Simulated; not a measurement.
Cu Kα1 powder pattern (kinematic, no thermal factors).
```tsv
2θ (°)	relative intensity
15.94	81
24.01	1
31.77	26
32.20	16
32.80	100
35.74	16
40.22	28
45.87	9
49.16	8
52.42	27
56.61	16
59.21	15
59.73	7
66.39	3
66.63	12
66.99	12
67.36	2
67.72	11
68.77	2
71.70	6
75.72	2
76.41	2
78.21	12
80.78	7
85.89	4
86.88	2
87.77	1
```

The pattern is computed from a structure relaxed with DFT PBE, scalar-relativistic, plane waves, PAW. No spin polarisation. Its elements are Br, F, Zr.

Question: Give the structure.

Answer: ZrBrF2.
Space group P-6m2 (No. 187). a = 3.249 Å, b = 3.249 Å, c = 11.112 Å, α = 90.00°, β = 90.00°, γ = 120.00°
| atom | site | symmetry | x | y | z |
| --- | --- | --- | --- | --- | --- |
| Zr | 1e | -6m2 | 0.6667 | 0.3333 | 0.0000 |
| Br | 1b | -6m2 | 0.0000 | 0.0000 | 0.5000 |
| F | 2i | 3m. | 0.6667 | 0.3333 | 0.1727 |

A pattern alone doesn't exclude other cells with like lines; this is the one computed.

Another cell of ZrBrF2 relaxed alike, in Cmmm, lies 0.65 eV/atom lower, so this cell isn't the stable form at this level.

It was reached by relaxing an invented guess, and it needn't be the stable form of this composition. No dispersion correction is applied, so the spacing between layers, chains or molecules is poorly fixed.

Wall time of the runs with 4 atoms in the input, where recorded: PBE single point, 3.4 min; PBE cell relaxation (2 runs), 5.4 to 11 min each. They ran on one thread of Arm Neoverse N1. This isn't a like-for-like benchmark. The hosts were shared, and the program was a development build.
